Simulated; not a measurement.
**Two states of NiCl2**

```xyz
6
Lattice="5.5660 0.0000 0.0000 0.0000 5.5660 0.0000 0.0000 0.0000 3.6588" Properties=species:S:1:pos:R:3 pbc="T T T"
Ni    0.0000    0.0000    0.0000
Ni    2.7830    2.7830    1.8294
Cl    1.6921    1.6921    0.0000
Cl    3.8739    3.8739    0.0000
Cl    4.4750    1.0909    1.8294
Cl    1.0909    4.4750    1.8294
```

Single point with PBE, with U_eff = 6.51 eV on Ni d (all-electron-ortho-atomic projectors). Cutoff 420 eV, PAW datasets, 4×4×7 Γ-centred k mesh, fermi-dirac filling (width 0.1 eV).

State A: Ni1 up, Ni2 up (collinear spin). State B: Ni1 up, Ni2 down (collinear spin).

Q: Which state is lower, and how do they differ?

A: State B is lower by 14.1 meV an atom at zero smearing.

```tsv
state	free energy (meV/atom)	largest moment in a small sphere (μB)	net moment (μB/cell)	gap on mesh (eV)	pressure (GPa)	largest force (eV/Å)
A	14.1	1.72	4.00	2.30	5.3	0.07
B	0.0	1.68	0.00	2.52	4.8	0.07
```

Origin: a known structure type with other elements, at an estimated volume, so it need not be a known compound. Caveats: gaps of Fe, Co and Ni magnets come out low on these datasets; an odd or shifted mesh can miss the band edges, so this level's true gap may be smaller.

Cost: of two timed runs behind this (inputs of 6 atoms), the shorter took 56 s of wall time and the longer 61 s, on one thread (processor not recorded). The program was a development build.
